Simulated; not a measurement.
# Sn-119 Mössbauer parameters in Li2Sn5

Cell: a Materials Project structure (computed, not necessarily an observed phase), its atoms then relaxed with PBE in this cell.

```cif
data_Li2Sn5
_symmetry_space_group_name_H-M 'P4/mbm'
_symmetry_Int_Tables_number 127
_cell_length_a 10.2924
_cell_length_b 10.2924
_cell_length_c 3.1072
_cell_angle_alpha 90.000
_cell_angle_beta 90.000
_cell_angle_gamma 90.000
loop_
_atom_site_label
_atom_site_type_symbol
_atom_site_symmetry_multiplicity
_atom_site_Wyckoff_symbol
_atom_site_fract_x
_atom_site_fract_y
_atom_site_fract_z
Li Li 4 h 0.8254 0.3254 0.5000
Sn5 Sn 8 i 0.7953 0.0685 0.0000
Sn9 Sn 2 d 0.0000 0.5000 0.0000
```

One atom of each set is listed.

Computed with an electronic-structure code: DFT, r2SCAN, plane waves and PAW, scalar-relativistic, 500 eV cutoff, Γ-centred 4×4×11 k-points, Fermi–Dirac smearing 0.05 eV.

Isomer shifts (against SnO₂) follow from the electron density at the nucleus, δ = α(ρ − ρ₀), with α = 0.093 mm s⁻¹ a₀³ and ρ₀ = 183072.84 a₀⁻³ from a line fitted to 8 measured compounds at this level of theory (rms miss 0.14 mm/s). ΔE_Q = ½eQV_zz(1 + η²/3)^½ with Q = -0.132 b for the 23.9 keV state.

Question: Give the isomer shift and quadrupole splitting of each Sn site.

Answer: 

```tsv
site	atoms	first shell	ρ − ρ₀ (a₀⁻³)	δ (mm/s)	ΔE_Q (mm/s)	η
Sn5	8	4 Li at 3.08–3.20 Å, 6 Sn at 3.11–3.30 Å	25.9	2.41	-0.55	0.14
Sn9	2	4 Li at 2.98 Å, 6 Sn at 3.11–3.12 Å	24.6	2.29	-0.90	0.90
```

The shifts of Sn5, Sn9 are in the range of covalently or intermetallically bonded tin.

The run finds no gap above 0.1 eV (a metal, or nearly one), so the gradients can move by 10 % or more with the k-mesh. Without spin–orbit coupling (the program notes it for Sn) the gradients can shift by some per cent, and by up to a factor of two, as the program warns. With these PAW files V_zz is typically within 2 to 3 % of all-electron values, but misses above 10 % occur on Sn.

Hardware: 1 thread of Arm Neoverse V1 (aarch64; 8 cores open to the job, memory cap 3.0 GiB, no GPU), a shared host with a load of 0.7 a core. Wall time 4.5 min, CPU time 4.5 min, peak memory 1.7 GiB.
